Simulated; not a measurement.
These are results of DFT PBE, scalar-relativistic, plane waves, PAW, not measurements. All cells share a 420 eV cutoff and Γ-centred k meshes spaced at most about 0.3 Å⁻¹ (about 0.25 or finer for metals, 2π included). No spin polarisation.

All energies are static (0 K, no zero-point motion).

Compare these two cells of Ge3As2, each relaxed at this level.

A. Space group P6_3/mmc (No. 194), hexagonal, a = 3.804 Å, c = 18.739 Å. Ge on a site of symmetry -3m is surrounded by 6 As at 2.89 Å, 2 Ge at 3.26 Å and 6 Ge at 3.80 Å; Ge on a site of symmetry 3m has 3 As at 2.60 Å, 1 Ge at 2.85 Å and 1 Ge at 3.26 Å; As is surrounded by 3 Ge at 2.60 Å and 3 Ge at 2.89 Å.

B. Space group Imm2 (No. 44), orthorhombic, a = 3.855 Å, b = 12.192 Å, c = 4.899 Å. Ge on a site of symmetry m has 3 As at 2.54–2.56 Å and 2 Ge at 2.95 Å; around Ge on a site of symmetry mm2 lie 2 As at 2.66 Å and 4 Ge at 2.95 Å; around As lie 4 Ge at 2.54–2.66 Å.

Question: Which is lower in energy, and by how much?

Answer: B is lower, by 69 meV/atom. A has space group P6_3/mmc (No. 194), 23.5 Å³/atom and no gap on its mesh; B has space group Imm2 (No. 44), 23.0 Å³/atom and no gap. Counting As atoms around Ge (those within 1.25 times the shortest such distance or 1.15 times the sum of covalent radii; the shortest distance is added where it is long for a bond; a slash parts the counts of unlike sites), A has Ge 3/6 from 2.9 Å and B has Ge 2/3. Even the lower one lies +0.12 eV/atom against the reference forms of the elements (uncorrected), so neither is stable at this level. Both come from invented guesses.

The zero gap of P6_3/mmc, Imm2 may come from the functional, which often closes small gaps. Cells relaxed within their symmetry can be saddle points.
